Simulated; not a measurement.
# LiTaSiO5 — ¹⁷O NMR of the central transition

Cell: a structure deposited in the COD whose atoms were relaxed with PBE, the cell held.

```cif
data_LiTaSiO5
_symmetry_space_group_name_H-M 'P2_1/c'
_symmetry_Int_Tables_number 14
_cell_length_a 7.3960
_cell_length_b 7.9300
_cell_length_c 7.4440
_cell_angle_alpha 90.000
_cell_angle_beta 119.180
_cell_angle_gamma 90.000
loop_
_atom_site_label
_atom_site_type_symbol
_atom_site_symmetry_multiplicity
_atom_site_Wyckoff_symbol
_atom_site_fract_x
_atom_site_fract_y
_atom_site_fract_z
Li Li 4 e 0.7510 0.0671 0.8071
Ta Ta 4 e 0.7482 0.7603 0.5070
Si Si 4 e 0.2505 0.6102 0.2587
O13 O 4 e 0.2489 0.1708 0.2467
O17 O 4 e 0.9441 0.2596 0.8536
O21 O 4 e 0.7352 0.9892 0.4115
O25 O 4 e 0.5583 0.2447 0.1459
O29 O 4 e 0.7585 0.9921 0.0666
```

One atom of each set is listed.

The numbers come from a DFT calculation (r2SCAN, plane waves and PAW, scalar-relativistic, 500 eV cutoff, Γ-centred 4×3×4 k-points, Fermi–Dirac smearing 0.02 eV).

¹⁷O has I = 5/2 and Q = -25.58 mb (Pyykkö 2018); at 21.1 T its Larmor frequency is ν₀ = 121.8 MHz. Only the quadrupole interaction is simulated: positions count from each site's isotropic chemical shift, and J coupling is left out, as are shift anisotropy and dipolar coupling, which fast spinning averages.

**Question.** What does the ¹⁷O spectrum (fast magic-angle spinning) show for each site?

**Answer.** 

| site | first shell | C_Q (MHz) | η | P_Q (MHz) | δ_QIS (ppm) | breadth (kHz) |
| --- | --- | --- | --- | --- | --- | --- |
| O13 | 2 Ta at 1.90–2.03 Å, 1 Li at 1.93 Å | 1.00 | 0.63 | 1.07 | -0.462 | 0.130 |
| O17 | 1 Si at 1.63 Å, 1 Ta at 1.99 Å, 1 Li at 2.00 Å | -3.54 | 0.32 | 3.60 | -5.24 | 1.47 |
| O21 | 1 Si at 1.63 Å, 1 Ta at 1.93 Å, angle 146°; also 2 Li at 2.95–3.17 Å | -3.38 | 0.04 | 3.38 | -4.63 | 1.22 |
| O25 | 1 Si at 1.63 Å, 1 Ta at 1.98 Å, 1 Li at 2.01 Å | -3.44 | 0.30 | 3.50 | -4.94 | 1.38 |
| O29 | 1 Si at 1.63 Å, 1 Li at 2.00 Å, 1 Ta at 2.04 Å | -3.70 | 0.15 | 3.71 | -5.57 | 1.52 |

δ_QIS = −(ν_Q²/30ν₀²)[I(I+1) − 3/4](1 + η²/3) × 10⁶ ppm with ν_Q = 3|C_Q|/[2I(2I−1)]; it falls as 1/B₀² in ppm, and the breadth as 1/B₀ in kHz.

At O17, O25 and O29 V_zz points along its shortest bond, to Si (within 11°) in each case. At O13 V_zz stands upright on the plane through its three neighbours (within 2°). At O21 V_zz points along the shorter of its two bonds, to Si (within 8°).

The largest force is 0.3 eV/Å, so the atoms aren't at the calculated equilibrium and relaxing them would move these values. Without spin–orbit coupling the gradients at and beside Ta can be off by some per cent, at some sites by more.

The run took 3.9 min of wall time (3.9 min of CPU time) and 1.9 GiB at its peak, on 1 thread of Arm Neoverse V1 (aarch64; 8 cores open to the job, memory cap 3.0 GiB, no GPU), a shared host with a load of 0.3 a core.
